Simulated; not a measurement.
Cu Kα1 powder pattern (kinematic, no thermal factors).
| 2θ (°) | relative intensity | assignment |
| --- | --- | --- |
| 27.66 | 23 | 1 0 0 |
| 39.52 | 100 | 1 1 0 |
| 48.92 | 7 | 1 1 1 |
| 57.13 | 17 | 2 0 0 |
| 64.63 | 9 | 2 1 0 |
| 71.69 | 35 | 2 1 1 |
| 85.09 | 12 | 2 2 0 |

The pattern is computed from a structure relaxed with the program, DFT PBE, scalar-relativistic, plane waves, PAW. No spin polarisation. Its elements are As, Pt.

Give the structure.

AsPt.
Space group Pm-3m (No. 221). a = 3.222 Å, b = 3.222 Å, c = 3.222 Å, α = 90.00°, β = 90.00°, γ = 90.00°
```
atom  site  symmetry       x       y       z
  As    1a      m-3m  0.0000  0.0000  0.0000
  Pt    1b      m-3m  0.5000  0.5000  0.5000
```

A pattern alone doesn't exclude other cells with like lines; this is the one computed.

Another cell of AsPt relaxed alike, in F-43m, lies 131 meV/atom lower, so this cell isn't the stable form at this level.

The structure comes from a generated guess; another structure or a mixture of phases may lie lower.

Wall times with 2 atoms in the input, where recorded: PBE single point, 47 s; PBE cell relaxation (2 runs), 66 s to 2.4 min each. They ran on one thread of Arm Neoverse N1. This isn't a like-for-like benchmark. The hosts were shared with other jobs. The program was a development build.
